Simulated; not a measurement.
Input, command and steps of a relaxation.

```yaml
crystal:
  lattice:
    - [-3.7381899279, 3.2965308427, 2.6411068727]
    - [3.7381899279, -3.2965308427, 2.6411068727]
    - [3.7381899279, 3.2965308427, -2.6411068727]
  atoms:
    - { symbol: "Y", position: [0.820832005, 0.0833333333, 0.2374986717] }
    - { symbol: "Y", position: [0.8458346616, 0.5833333333, 0.7625013283] }
    - { symbol: Cl, position: [0.25, 0.375, 0.375] }
    - { symbol: Cl, position: [0.0, 0.875, 0.625] }
basis:
  ecutwfc: 420
kpoints:
  mp_grid: { grid: [4, 4, 4] }
hamiltonian:
  xc: pbe
scf:
  occupations: { method: gaussian, width: 0.1 }
  lower_state_search: "off"
output:
  forces: true
  stress: true
  eigenvalues: true
relax:
  adjacent_minimum: "off"
  f_tol: 0.04
  max_steps: 70
  cell: { stress_tol: 0.4 }
```

```bash
dft run input.yaml --threads 1 --pin off --max-ram 2560MiB --backend cpu --events-out ev --progress --plain --runs-dir out
```

Level of theory: DFT PBE, scalar-relativistic, plane waves, PAW.

Of 15 frames 10 are shown, positions in Å and forces in eV/Å; the SCF threshold varies from step to step. Steps run on the plane waves of an earlier cell, with a Pulay correction in the pressure. The basis is chosen afresh for the last frame, the zero of the energies, and at times for earlier ones too; energy and pressure step there, also at an unchanged geometry. The mark taken_back stands on steps that the optimiser undid.

```xyz
4
Lattice="-3.7382 3.2965 2.6411 3.7382 -3.2965 2.6411 3.7382 3.2965 -2.6411" Properties=species:S:1:pos:R:3:forces:R:3 pbc="T T T" step=1 free_energy_over_end_meV_per_atom=3562.37 pressure_GPa=41.31
Y    -1.8691    3.2141    1.7607    0.0000  -13.7127  -23.2527
Y     1.8691    3.3790    1.7607    0.0000   13.7127  -23.2527
Cl    1.8691    0.8241    0.6603    0.0000   13.1190   23.2527
Cl    5.6073   -0.8241    0.6603    0.0000  -13.1190   23.2527
4
Lattice="-3.7309 3.4749 2.8289 3.7309 -3.4749 2.8289 3.7309 3.4749 -2.8289" Properties=species:S:1:pos:R:3:forces:R:3 pbc="T T T" step=3 free_energy_over_end_meV_per_atom=536.90 pressure_GPa=3.68
Y    -1.8654    3.4053    1.6528    0.0000   -0.7525   -2.1860
Y     1.8654    3.5445    1.6528    0.0000    0.7525   -2.1860
Cl    1.8654    0.9194    0.9403    0.0000    0.5551    2.1861
Cl    5.5963   -0.9194    0.9403    0.0000   -0.5551    2.1861
4
Lattice="-3.7107 3.5031 2.8784 3.7107 -3.5031 2.8784 3.7107 3.5031 -2.8784" Properties=species:S:1:pos:R:3:forces:R:3 pbc="T T T" step=4 free_energy_over_end_meV_per_atom=366.14 pressure_GPa=-0.55
Y    -1.8554    3.5620    1.5559    0.0000    0.1238   -0.8411
Y     1.8554    3.4442    1.5559    0.0000   -0.1238   -0.8411
Cl    1.8554    0.7593    1.0826    0.0000    0.0443    0.8413
Cl    5.5661   -0.7593    1.0826    0.0000   -0.0443    0.8413
4
Lattice="-3.6224 3.3897 2.6857 3.6224 -3.3897 2.6857 3.6224 3.3897 -2.6857" Properties=species:S:1:pos:R:3:forces:R:3 pbc="T T T" step=6 free_energy_over_end_meV_per_atom=174.74 pressure_GPa=-1.45
Y    -1.8112    3.6146    1.2242    0.0000    0.2323    0.0662
Y     1.8112    3.1648    1.2242    0.0000   -0.2323    0.0662
Cl    1.8112    0.3998    1.2377    0.0000   -0.0881   -0.0663
Cl    5.4337   -0.3998    1.2377    0.0000    0.0881   -0.0663
4
Lattice="-3.5680 3.2892 2.6460 3.5680 -3.2892 2.6460 3.5680 3.2892 -2.6460" Properties=species:S:1:pos:R:3:forces:R:3 pbc="T T T" step=7 free_energy_over_end_meV_per_atom=171.66 pressure_GPa=0.08
Y    -1.7840    3.5033    1.1637    0.0000    0.1753    0.6621
Y     1.7840    3.0752    1.1637    0.0000   -0.1753    0.6621
Cl    1.7840    0.3070    1.2618    0.0000   -0.0730   -0.6616
Cl    5.3520   -0.3070    1.2618    0.0000    0.0730   -0.6616
4
Lattice="-3.5004 2.9634 2.7042 3.5004 -2.9634 2.7042 3.5004 2.9634 -2.7042" Properties=species:S:1:pos:R:3:forces:R:3 pbc="T T T" step=9 free_energy_over_end_meV_per_atom=71.07 pressure_GPa=-0.73
Y    -1.7502    3.0985    1.2297    0.0000   -0.2240    0.1175
Y     1.7502    2.8284    1.2297    0.0000    0.2240    0.1175
Cl    1.7502    0.1236    1.2491    0.0000   -0.3174   -0.1174
Cl    5.2505   -0.1236    1.2491    0.0000    0.3174   -0.1174
4
Lattice="-3.4877 2.8026 2.7121 3.4877 -2.8026 2.7121 3.4877 2.8026 -2.7121" Properties=species:S:1:pos:R:3:forces:R:3 pbc="T T T" step=10 free_energy_over_end_meV_per_atom=22.44 pressure_GPa=0.24
Y    -1.7439    2.8791    1.2418    0.0000   -0.3552    0.0158
Y     1.7439    2.7262    1.2418    0.0000    0.3552    0.0158
Cl    1.7439    0.0562    1.2443    0.0000   -0.4031   -0.0158
Cl    5.2316   -0.0562    1.2443    0.0000    0.4031   -0.0158
4
Lattice="-3.5728 2.7326 2.7264 3.5728 -2.7326 2.7264 3.5728 2.7326 -2.7264" Properties=species:S:1:pos:R:3:forces:R:3 pbc="T T T" step=12 free_energy_over_end_meV_per_atom=0.00 pressure_GPa=0.06
Y    -1.7864    2.7289    1.2493    0.0000    0.0063    0.0038
Y     1.7864    2.7364    1.2493    0.0000   -0.0063    0.0038
Cl    1.7864    0.0036    1.2499    0.0000   -0.0086   -0.0038
Cl    5.3592   -0.0036    1.2499    0.0000    0.0086   -0.0038
4
Lattice="-3.4572 2.7516 2.8568 3.4572 -2.7516 2.8568 3.4572 2.7516 -2.8568" Properties=species:S:1:pos:R:3:forces:R:3 pbc="T T T" step=13 free_energy_over_end_meV_per_atom=51.78 pressure_GPa=-1.30 taken_back
Y    -1.7286    2.9099    1.3371    0.0000   -0.3571   -0.1405
Y     1.7286    2.5932    1.3371    0.0000    0.3571   -0.1405
Cl    1.7286   -0.1288    1.2816    0.0000    0.2254    0.1405
Cl    5.1858    0.1288    1.2816    0.0000   -0.2254    0.1405
4
Lattice="-3.5694 2.7324 2.7324 3.5694 -2.7324 2.7324 3.5694 2.7324 -2.7324" Properties=species:S:1:pos:R:3:forces:R:3 pbc="T T T" step=15 free_energy_over_end_meV_per_atom=0.00 pressure_GPa=-0.04
Y    -1.7847    2.7334    1.2533    0.0000   -0.0022   -0.0112
Y     1.7847    2.7315    1.2533    0.0000    0.0022   -0.0112
Cl    1.7847   -0.0007    1.2514    0.0000    0.0010    0.0112
Cl    5.3540    0.0007    1.2514    0.0000   -0.0010    0.0112
```

The start is a random arrangement. At the end the space group is P4/mmm (tolerance 0.05 Å).

Time: 73 s on 1 thread of Arm Neoverse V2 (shared host), peak memory 0.36 GiB.

The k mesh is coarse.